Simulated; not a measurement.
Level of theory: DFT PBE, scalar-relativistic, plane waves, PAW. Settings: cutoff 420 eV, Γ-centred meshes spaced at most about 0.3 Å⁻¹, and about 0.25 Å⁻¹ or finer for metals (2π included), Gaussian smearing. No spin polarisation in the final relaxations.

Temperature and zero-point effects are left out.

Two relaxed structures of Te₅W:

A.

```xyz
6
Lattice="5.4965 0.0000 0.0000 -2.7482 4.7601 0.0000 0.0000 0.0000 6.0283" Properties=species:S:1:pos:R:3 pbc="T T T"
Te    0.0000    3.1734    0.0000
Te    2.7482    1.5867    0.0000
Te    0.0000    3.1734    3.0142
Te    2.7482    1.5867    3.0142
Te    0.0000    0.0000    0.0000
W     0.0000    0.0000    3.0142
```

B.

```xyz
6
Lattice="2.7730 1.6010 5.7331 -2.7730 1.6010 5.7331 0.0000 -3.2020 5.7331" Properties=species:S:1:pos:R:3 pbc="T T T"
Te    0.6290    1.6010    5.7331
Te    0.0000    0.0000    2.5522
Te   -1.7010   -0.2558    5.7331
Te    1.0720   -1.3452    5.7331
Te    0.0000    0.0000   14.6470
W     0.0000    0.0000    8.5996
```

**Question.** Which form is favoured at zero pressure, and by what margin per atom?

**Answer.** A is lower, by 46 meV/atom. A has space group P6/mmm (No. 191), 26.3 Å³/atom and no gap on its mesh; B has Te and W ordered on hcp sites, space group R32 (No. 155), 25.5 Å³/atom and no gap. Counting Te atoms around W (those within 1.25 times the shortest such distance or 1.15 times the sum of covalent radii), A has W 8 and B has W 12. A holds Te–Te bonds in all directions (shortest 3.01 Å); B holds Te–Te nets (shortest 2.98 Å). The lower one is the more open, so pressure narrows the difference. Even the lower one lies +0.73 eV/atom against the reference forms of the elements (uncorrected), so neither is stable at this level. In A, around Te on a site of symmetry -6m2 lie 8 Te at 3.01–3.17 Å; around Te on a second site of symmetry -6m2 lie 5 Te at 3.01–3.17 Å and 3 W at 3.17 Å; W is surrounded by 8 Te at 3.01–3.17 Å; 1 more site not described. In B, Te on a site of symmetry 2 is surrounded by 4 Te at 2.98 Å, 2 Te at 3.33 Å, 2 W at 3.34 Å and 4 Te at 3.62–3.71 Å; Te on a site of symmetry 3 is surrounded by 3 W at 3.22 Å, 6 Te at 3.26–3.33 Å and 3 Te at 3.62 Å; W is surrounded by 12 Te at 3.22–3.34 Å. Both come from invented guesses. A third cell relaxed alike, in P-62m, lies 0.40 eV/atom below the lower of the two.

Spin–orbit coupling, which can matter for Te and W, is left out. A magnetic state wasn't ruled out in cells without spin, among them P6/mmm. Cells relaxed within their symmetry can be saddle points.

Run times: 3 of the runs behind this (PBE cell relaxation; inputs of 6 atoms) took 2.9 to 9.8 min of wall time each, on one thread of Arm Neoverse V2. Launch command: `dft run input.yaml --threads 1 --pin off --max-ram 2560MiB --backend cpu --events-out ev --progress --plain --runs-dir out`. The hosts were shared, and the program was a development build.
